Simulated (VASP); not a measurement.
# Pb: relaxation of the cell

Pb, Im-3m (no. 229), 1 atom in the cell. RevPBE; PAW potentials Pb_d_GW (PBE set).

What the run is for: choice of potentials; Relaxation passes: 2.

## Input

INCAR.step1:
```
  GGA = RE
  ISMEAR = 1
  SIGMA = 0.1
  LWAVE = False
  LCHARG = False
  NSW = 60
  PREC = Accurate
  LASPH = True
  LREAL = False
  ALGO = Normal
  EDIFF = 1E-7
  NELM = 120
  GGA_COMPAT = False
  IBRION = 2
  ISIF = 3
  EDIFFG = -0.005
  NELMIN = 4
  ENCUT = 500
```

INCAR.step3, as INCAR.step1 but for:
```
- NSW = 60
- IBRION = 2
- ISIF = 3
- EDIFFG = -0.005
- NELMIN = 4
+ ISIF = 2
```

KPOINTS:
```
k-points
0
Gamma
  12 12 12
```

POSCAR.step1:
```
Pb
1.0
   -1.9796595667      1.9796595667      1.9796595667
    1.9796595667     -1.9796595667      1.9796595667
    1.9796595667      1.9796595667     -1.9796595667
Pb
1
Direct
    0.0000000000      0.0000000000      0.0000000000
```

Commands (each step's output is kept before the next begins):
```
cat potpaw_PBE.64/Pb_d_GW/POTCAR > POTCAR
cp INCAR.step1 INCAR
cp POSCAR.step1 POSCAR
mpirun -np 1 vasp_std > vasp.out
cp CONTCAR POSCAR
mpirun -np 1 vasp_std > vasp.out
cp CONTCAR POSCAR
cp INCAR.step3 INCAR
mpirun -np 1 vasp_std > vasp.out
```

## Result

- Volume (A^3): 32.845
- Pressure left (GPa): 0.00
- Ionic steps: 5
- SCF steps in all: 60

Ionic steps, the passes one after another, each with its plane waves set up anew:

| Step | Energy (eV) | Volume (A^3/atom) | Pressure (GPa) | SCF steps |
|---|---|---|---|---|
| 1 | -3.18001 | 31.0336 | 2.15 | 12 |
| 2 | -3.19111 | 32.9453 | -0.13 | 9 |
| 3 | -3.19116 | 32.8100 | 0.01 | 8 |
| 4 | -3.19345 | 32.8100 | 0.04 | 12 |
| 5 | -3.19346 | 32.8453 | -0.00 | 7 |

The volume after each pass is 32.8100, 32.8453 A^3/atom.

VASP 6.6.1 took 68 s on 1 core (Intel Xeon 6975P-C (Granite Rapids)), a shared host.
